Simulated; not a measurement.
**YbSb in the CsCl-type structure**

The computed numbers are results of PBE+U (U_eff = 6 eV on Yb 4f) with spin–orbit coupling (two-component spinors) in a plane-wave PAW code at 420 eV, Γ-centred 8×8×8 mesh, 0.05 eV Gaussian smearing; PAW files: the program's generated set soft_2.

```xyz
2
Lattice="3.8711 0.0000 0.0000 0.0000 3.8711 0.0000 0.0000 0.0000 3.8711" Properties=species:S:1:pos:R:3 pbc="T T T"
Yb    0.0000    0.0000    0.0000
Sb    1.9355    1.9355    1.9355
```

The structure was built from a prototype; whether the compound forms in it isn't claimed.

Magnetic state: non-magnetic, site spin moments none.

The pressure at this geometry is -0.3 GPa.

**Question.** Which orbitals carry the states at the Fermi level, and how many states are there?

**Answer.** Within 0.1 eV of it: Sb 5p 64 %, Yb 5d 25 % (shares among the projected shells; no valence p shell of Yb is among them). The density of states at the Fermi level is about 1.6 states/eV per cell, averaged over 0.3 eV.

Density of states (tetrahedra, averaged over 0.4 eV; states/eV per cell of 2 atoms; energy in eV from the Fermi level; projections on Löwdin-orthogonalised atomic orbitals, summed over sites):

```
    E  total  Yb 4f j=7/2  Yb 4f j=5/2  Yb 5d  Sb 5p  Yb 6s
-7.65    0.1          0.0          0.0    0.0    0.0    0.0
-7.25    0.0          0.0          0.0    0.0    0.0    0.0
-6.85    0.0          0.0          0.0    0.0    0.0    0.0
-6.45    0.0          0.0          0.0    0.0    0.0    0.0
-6.05    0.0          0.0          0.0    0.0    0.0    0.0
-5.65    0.0          0.0          0.0    0.0    0.0    0.0
-5.25    0.0          0.0          0.0    0.0    0.0    0.0
-4.85    0.0          0.0          0.0    0.0    0.0    0.0
-4.45    0.3          0.0          0.0    0.1    0.1    0.0
-4.05    0.6          0.0          0.0    0.1    0.3    0.1
-3.65    1.1          0.0          0.1    0.2    0.6    0.1
-3.25    2.2          0.0          0.3    0.4    1.2    0.2
-2.85   14.6          0.1         13.0    0.4    1.0    0.1
-2.45    2.7          0.1          1.4    0.3    0.8    0.0
-2.05    1.8          0.4          0.2    0.3    0.9    0.0
-1.65    3.3          2.3          0.1    0.2    0.7    0.0
-1.25   16.9         16.0          0.0    0.2    0.6    0.0
-0.85    2.0          0.7          0.0    0.3    0.8    0.0
-0.45    1.3          0.2          0.0    0.3    0.7    0.0
-0.05    1.5          0.1          0.0    0.4    1.0    0.1
 0.35    1.6          0.0          0.0    0.5    0.9    0.1
 0.75    0.4          0.0          0.0    0.2    0.2    0.0
 1.15    0.7          0.0          0.0    0.4    0.2    0.1
 1.55    1.7          0.0          0.0    1.2    0.2    0.2
 1.95    2.2          0.0          0.0    1.7    0.1    0.2
 2.35    0.5          0.0          0.0    0.3    0.0    0.0
 2.75    1.1          0.0          0.0    0.7    0.1    0.1
 3.15    1.9          0.0          0.0    1.3    0.1    0.1
 3.55    2.4          0.0          0.0    1.6    0.1    0.2
```

The calculation's cell holds 39 valence electrons, an odd number. Without magnetic order each Kramers pair of bands takes two, so one stays part-filled and the crystal must be a metal. (Only strong correlation, outside this picture, could make a Mott insulator of it.)

The run holds 0.9 f electrons more on Yb than the trivalent ion has, so it is divalent here. In such compounds it is trivalent as a rule, so this state is likely an artefact, and the extra f charge swells the ion.

Timing: of two timed runs behind this (inputs of 2 atoms), the shorter needed 9.4 s of wall time and the longer 26 s, on 2 threads of Intel Xeon 6975P-C (Granite Rapids). Among them: PBE+U single point with spin-orbit coupling, 26 s. Launch command: `dft run input.yaml --threads 2 --pin off --max-ram 2662MiB --backend cpu --events-out ev --progress --plain --runs-dir out`. The hosts were shared, so the times are rough. The program was a development build.
